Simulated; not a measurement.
# Sb₅S₂: start and end of a relaxation

The guess for Sb₅S₂ was made by a generator: species swapped into a database cell of Ta2O5 (C2, No. 5), with S on the Ta sites and Sb on the O sites. The dimensions are guesses.

start.cif

```cif
data_structure
_symmetry_space_group_name_H-M 'P 1'
_symmetry_Int_Tables_number 1
_cell_length_a 4.7737
_cell_length_b 4.7737
_cell_length_c 7.9525
_cell_angle_alpha 103.429
_cell_angle_beta 103.429
_cell_angle_gamma 83.931
_cell_volume 171.19
loop_
_atom_site_label
_atom_site_type_symbol
_atom_site_fract_x
_atom_site_fract_y
_atom_site_fract_z
_atom_site_occupancy
Sb1 Sb 0.02500 0.35300 0.93400 1
Sb2 Sb 0.64700 0.97500 0.06600 1
Sb3 Sb 0.40900 0.77100 0.32300 1
Sb4 Sb 0.22900 0.59100 0.67700 1
Sb5 Sb 0.79900 0.20100 0.50000 1
S1 S 0.21720 0.21720 0.26960 1
S2 S 0.78280 0.78280 0.73040 1
```

Method: DFT PBE, scalar-relativistic, plane waves, PAW. Cutoff 420 eV, Gaussian smearing, Γ-centred meshes. Cell and atoms relax first on a coarse mesh, the cell is then made exact in the group found at 0.06 to 0.08 Å, and last on a converged mesh; the steps can't lower the symmetry of their start. No spin polarisation.

end.cif

```cif
data_structure
_symmetry_space_group_name_H-M 'P 1'
_symmetry_Int_Tables_number 1
_cell_length_a 5.1809
_cell_length_b 5.1809
_cell_length_c 8.5989
_cell_angle_alpha 106.697
_cell_angle_beta 106.697
_cell_angle_gamma 72.152
_cell_volume 205.36
loop_
_atom_site_label
_atom_site_type_symbol
_atom_site_fract_x
_atom_site_fract_y
_atom_site_fract_z
_atom_site_occupancy
Sb1 Sb 0.16694 0.36407 0.99192 1
Sb2 Sb 0.63593 0.83306 0.00808 1
Sb3 Sb 0.46612 0.76244 0.28461 1
Sb4 Sb 0.23756 0.53388 0.71539 1
Sb5 Sb 0.74474 0.25526 0.50000 1
S1 S 0.00304 0.14533 0.25197 1
S2 S 0.85467 0.99696 0.74803 1
```

The symmetry stays C2 (No. 5). The volume per atom grows by 20.0 %, from 24.5 to 29.3 Å³. The shortest distance goes from 2.32 Å (Sb–S) to 2.60 Å (Sb–S). The end is written in a standard setting, so origin, axes and order of atoms can differ from the start's.

- Volume per atom: 29.34 Å³
- Density: 5.44 g/cm³
- Energy over the elements: +0.07 eV/atom
- Gap on the 8×8×4 mesh of the 7-atom cell: 0 eV (a metal)

The zero of energy is the elements' standard structures at the same level; no fitted shifts are applied. The separate elements lie lower, so it is unstable against them.

The last run used Gaussian smearing of 0.10 eV. Spin–orbit coupling, which can matter for Sb, is left out. An odd number of electrons in the primitive cell allows no gap without spin; a larger cell or a magnetic state could open one. The reference form of S is held partly by dispersion forces, which this level lacks. Symmetry constrained the relaxation, so the result can be a saddle point. Another cell of the same search, in R-3m, lies 120 meV/atom lower, so this cell isn't the stable form at this level.

Timing: 3 of the runs behind this (PBE cell relaxation; inputs of 7 atoms) needed 2.4 to 18 min of wall time each, on one thread of Arm Neoverse V1. Launch command: `dft run input.yaml --threads 1 --pin off --max-ram 2560MiB --backend cpu --events-out ev --progress --plain --runs-dir out`. The hosts were shared, so the times are rough. The program was a development build.
